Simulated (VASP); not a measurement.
# CsBr (Fm-3m) in VASP: notebook, part 2 of 2

VASP 6.6.1. Earlier steps stand in the parts before.

## (6) Single point, PBE

Contents of INCAR:

```
SYSTEM = CsBr
ALGO = Normal
EDIFF = 1E-6
ENCUT = 520
GGA = PE
ISIF = 2
ISMEAR = 1
LASPH = .TRUE.
LCHARG = .TRUE.
LELF = .TRUE.
LREAL = .FALSE.
LVHAR = .TRUE.
LWAVE = .FALSE.
NBANDS = 15
NELM = 80
PREC = Accurate
SIGMA = 0.005
```

Contents of KPOINTS:

```
k-points
0
G
  5 5 5
  0 0 0
```

Contents of POSCAR:

```
CsBr
1.0
    0.0000000000      3.6930580636      3.6930580636
    3.6930580636      0.0000000000      3.6930580636
    3.6930580636      3.6930580636      0.0000000000
Cs Br
1 1
Direct
    0.0000000000      0.0000000000      0.0000000000
    0.5000000000      0.5000000000      0.5000000000
```

Potentials or basis: VASP PAW PBE potentials, release 64 (Cs_sv, Br).

Command:

```
cat potpaw_PBE.64/Cs_sv/POTCAR potpaw_PBE.64/Br/POTCAR > POTCAR
mpirun -np 1 vasp_std > vasp.out
```

OUTCAR:

```text
SYSTEM = CsBr
   EDIFF = 1E-6
   ENCUT = 520
   GGA = PE
   ISIF = 2
   ISMEAR = 1
   LASPH = .TRUE.
   LREAL = .FALSE.
   NELM = 80
   PREC = Accurate

 ion  position               nearest neighbor table
   1  0.000  0.000  0.000-
   2  0.500  0.500  0.500-

  LATTYP: Found a face centered cubic cell.
 ALAT       =     7.3861161272

  Lattice vectors:

 A1 = (   0.0000000000,   3.6930580636,   3.6930580636)
 A2 = (   3.6930580636,   0.0000000000,   3.6930580636)
 A3 = (   3.6930580636,   3.6930580636,   0.0000000000)

Analysis of symmetry for initial positions (statically):
=====================================================================
 Subroutine PRICEL returns:
 Original cell was already a primitive cell.

 Routine SETGRP: Setting up the symmetry group for a
 face centered cubic supercell.

 Subroutine GETGRP returns: Found 48 space group operations
 (whereof 48 operations were pure point group operations)
 out of a pool of 48 trial point group operations.

The static configuration has the point symmetry O_h .

Analysis of symmetry for dynamics (positions and initial velocities):
[... 156 lines left out ...]
      3      -7.9004      2.00000
      4      -7.9004      2.00000
      5      -7.9004      2.00000
      6      -1.6959      2.00000
      7      -1.6959      2.00000
      8      -1.6959      2.00000
      9       2.5701      0.00000
     10       4.7516      0.00000
     11       4.7516      0.00000
     12       4.7516      0.00000
     13       5.4972      0.00000
     14       5.4972      0.00000
[... 149 lines left out ...]
      2     -13.7145      2.00000
      3      -8.0591      2.00000
      4      -8.0450      2.00000
      5      -7.9202      2.00000
      6      -2.0777      2.00000
      7      -1.8995      2.00000
      8      -1.7872      2.00000
      9       4.3130      0.00000
     10       4.9778      0.00000
     11       5.7170      0.00000
     12       6.7363      0.00000
     13       7.1188      0.00000
     14       7.3700      0.00000
     15       8.3014      0.00000

------------------------ aborting loop because EDIFF is reached ----------------------------------------

  FORCE on cell =-STRESS in cart. coord.  units (eV):
  Direction    XX          YY          ZZ          XY          YZ          ZX
  --------------------------------------------------------------------------------------
  -------------------------------------------------------------------------------------
  Total        0.0257889      0.0257889      0.0257889      0.0000000      0.0000000      0.0000000
  in kB        0.4101623      0.4101623      0.4101623      0.0000000      0.0000000      0.0000000
  external PRESSURE =       0.4101623 kB  Pullay stress =       0.0000000 kB

 VOLUME and BASIS-vectors are now :
 -----------------------------------------------------------------------------
  energy-cutoff  :      520.00
  volume of cell :      100.74
      direct lattice vectors                 reciprocal lattice vectors
     0.000000000  3.693058064  3.693058064    -0.135389152  0.135389152  0.135389152
     3.693058064  0.000000000  3.693058064     0.135389152 -0.135389152  0.135389152
     3.693058064  3.693058064  0.000000000     0.135389152  0.135389152 -0.135389152

 POSITION                                       TOTAL-FORCE (eV/Angst)
 -----------------------------------------------------------------------------------
      0.00000      0.00000      0.00000        -0.000000      0.000000     -0.000000
      3.69306      3.69306      3.69306         0.000000     -0.000000      0.000000
 -----------------------------------------------------------------------------------
    total drift:                                0.000000     -0.000000      0.000000

  FREE ENERGIE OF THE ION-ELECTRON SYSTEM (eV)
  ---------------------------------------------------
  free  energy   TOTEN  =        -6.1049156915 eV

  energy  without entropy=       -6.1049156915  energy(sigma->0) =       -6.10491569
```

Wall time 11 s (1 thread of AMD EPYC 9R45 (Zen 5), shared host); peak memory 0.2 GiB.

Results:

```
Free energy            : -6.1049 eV
Pressure               : 0.0 GPa
Band gap on the k mesh : 4.27 eV, direct
```

Levels at points of the mesh, in eV from the valence-band top:
```tsv
k point	band 6	band 7	band 8	band 9	band 10	band 11
(0.00, 0.00, 0.00)	0.00	0.00	0.00	4.27	6.45	6.45
```

Caveat: spin-orbit coupling is left out, which moves the levels of the heavy elements. A hybrid or GW would open this gap; PBE tends to underestimate it.

## (7) Relaxation of cell and atoms, PBE

This run uses another cell than the first one, of 44.39 Å³/atom, 0.881 times its volume.

Contents of INCAR:

```
SYSTEM = CsBr
PREC = Accurate
ENCUT = 600
EDIFF = 1E-6
ISMEAR = 1
SIGMA = 0.005
LREAL = .FALSE.
LASPH = .TRUE.
NELM = 100
ALGO = Fast
ISIF = 3
LWAVE = .FALSE.
LCHARG = .FALSE.
GGA = PE
IBRION = 2
NSW = 60
EDIFFG = -0.01
```

Contents of KPOINTS:

```
Automatic mesh
0
G
  5 5 5
  0 0 0
```

Contents of POSCAR:

```
CsBr
1.0
    0.0000000000      3.5407950000      3.5407950000
    3.5407950000      0.0000000000      3.5407950000
    3.5407950000      3.5407950000      0.0000000000
Cs Br
1 1
Direct
    0.0000000000      0.0000000000      0.0000000000
    0.5000000000      0.5000000000      0.5000000000
```

Potentials or basis: VASP PAW PBE potentials, release 64 (Cs_sv, Br).

Command:

```
cat potpaw_PBE.64/Cs_sv/POTCAR potpaw_PBE.64/Br/POTCAR > POTCAR
mpirun -np 1 vasp_std > vasp.out
```

OUTCAR:

```text
SYSTEM = CsBr
   PREC = Accurate
   ENCUT = 600
   EDIFF = 1E-6
   ISMEAR = 1
   LREAL = .FALSE.
   LASPH = .TRUE.
   NELM = 100
   ISIF = 3
   GGA = PE
   IBRION = 2
   NSW = 60
   EDIFFG = -0.01

 ion  position               nearest neighbor table
   1  0.000  0.000  0.000-
   2  0.500  0.500  0.500-

  LATTYP: Found a face centered cubic cell.
 ALAT       =     7.0815900000

  Lattice vectors:

 A1 = (   0.0000000000,   3.5407950000,   3.5407950000)
 A2 = (   3.5407950000,   0.0000000000,   3.5407950000)
 A3 = (   3.5407950000,   3.5407950000,   0.0000000000)

[... 169 lines left out ...]
  -------------------------------------------------------------------------------------
  Total        1.0494633      1.0494633      1.0494633      0.0000000      0.0000000     -0.0000000
  in kB       18.9384959     18.9384959     18.9384959      0.0000000      0.0000000     -0.0000000
  external PRESSURE =      18.9384959 kB  Pullay stress =       0.0000000 kB
[... 131 lines left out ...]
--------------------------------------- Ionic step        5  -------------------------------------------

 number of electron      15.9999997 magnetization

 Free energy of the ion-electron system (eV)
  ---------------------------------------------------
  ext. energy  EPLUGINS =         0.00000000
  ---------------------------------------------------
  free energy    TOTEN  =        -6.10439682 eV

  energy without entropy =       -6.10439682  energy(sigma->0) =       -6.10439682

 E-fermi :  -1.6653     XC(G=0):  -6.8808

 val. band max:       -1.7060063388   @ k =   0.0000   0.0000   0.0000
 cond. band min:       2.5536188057   @ k =   0.0000   0.0000   0.0000
 fundamental gap:      4.2596251445
 Fermi energy:        -1.6653233654

 k-point     1 :       0.0000    0.0000    0.0000
  band No.  band energies     occupation
      1     -21.1549      2.00000
      2     -13.7149      2.00000
      3      -7.9164      2.00000
      4      -7.9164      2.00000
      5      -7.9164      2.00000
      6      -1.7060      2.00000
      7      -1.7060      2.00000
      8      -1.7060      2.00000
      9       2.5536      0.00000
     10       4.7401      0.00000
     11       4.7401      0.00000
     12       4.7401      0.00000
[... 162 lines left out ...]
  FREE ENERGIE OF THE ION-ELECTRON SYSTEM (eV)
  ---------------------------------------------------
  free  energy   TOTEN  =        -6.1043968213 eV

  energy  without entropy=       -6.1043968213  energy(sigma->0) =       -6.10439682

 reached required accuracy - stopping structural energy minimisation
```

It took 37 s on 1 thread of AMD EPYC 9R45 (Zen 5), shared host; peak memory 0.21 GiB.

What came out:

```yaml
Free_energy: -6.1044 eV
Relaxed_volume: 50.51 Å³/atom
Relaxed_cell: a = 5.228 Å, b = 5.228 Å, c = 5.228 Å, α = 60.00°, β = 60.00°, γ = 60.00°
Space_group_after_relaxing_to_0.05_Å: Fm-3m (No. 225)
Energy_gained_by_relaxing: 31.9 meV/atom
Ionic_steps: 5
Pressure_after_relaxing: 0.0 GPa
Band_gap_on_the_k_mesh: 4.26 eV, direct
```

Step by step:
```tsv
step	energy change (eV)	largest force (eV/Å)	pressure (GPa)	volume (Å³)
1	0.0000	0.0000	1.89	88.78
2	-0.0531	0.0000	0.67	95.70
3	-0.0559	0.0000	-0.44	106.35
4	-0.0636	0.0000	-0.07	101.75
5	-0.0637	0.0000	0.02	101.02
```

Final structure:
```
Cs Br
1.0
     0.00000    3.69655    3.69655
     3.69655    0.00000    3.69655
     3.69655    3.69655    0.00000
Cs Br
1 1
Direct
  0.00000 0.00000 0.00000
  0.50000 0.50000 0.50000
```

Caveat: spin-orbit coupling is left out, which moves the levels of the heavy elements. As with any semilocal functional, this PBE gap is likely too small.

## (8) Summary

| task | cell | k mesh | cutoff (eV) | smearing | gap on the mesh (eV) | pressure (GPa) | relaxed volume (Å³/atom) |
| --- | --- | --- | --- | --- | --- | --- | --- |
| single point | Fm-3m, 50.37 Å³/atom | 5 × 5 × 5 | 520 | fermi-dirac 0.1 eV | 4.27 | 0.0 | - |
| relaxation of cell and atoms | relaxed | 5 × 5 × 5 | 600 | fermi-dirac 0.1 eV | 4.25 | 0.0 | 50.66 |
| single point | Fm-3m, 50.37 Å³/atom | 6 × 6 × 6 | 520 | fermi-dirac 0.1 eV | 4.27 | 0.0 | - |
| relaxation of cell and atoms | relaxed | 6 × 6 × 6 | 600 | fermi-dirac 0.1 eV | 4.25 | 0.0 | 50.72 |
| single point | Fm-3m, 50.37 Å³/atom | 5 × 5 × 5 | 520 | methfessel-paxton 0.005 eV | 4.27 | 0.0 | - |
| relaxation of cell and atoms | relaxed | 5 × 5 × 5 | 600 | methfessel-paxton 0.005 eV | 4.26 | 0.0 | 50.51 |

Alike in all rows: level PBE; potentials or basis VASP PAW PBE potentials, release 64 (Cs_sv, Br); no spin polarisation.

On the cell as given the gap runs from 4.27 eV (PBE) to 4.27 eV (PBE); the meshes differ, which moves gaps too.

Caveats: spin-orbit coupling is left out, which moves the levels of the heavy elements.

Total energies depend on the potentials used, so only differences within one code and one set of settings carry meaning.
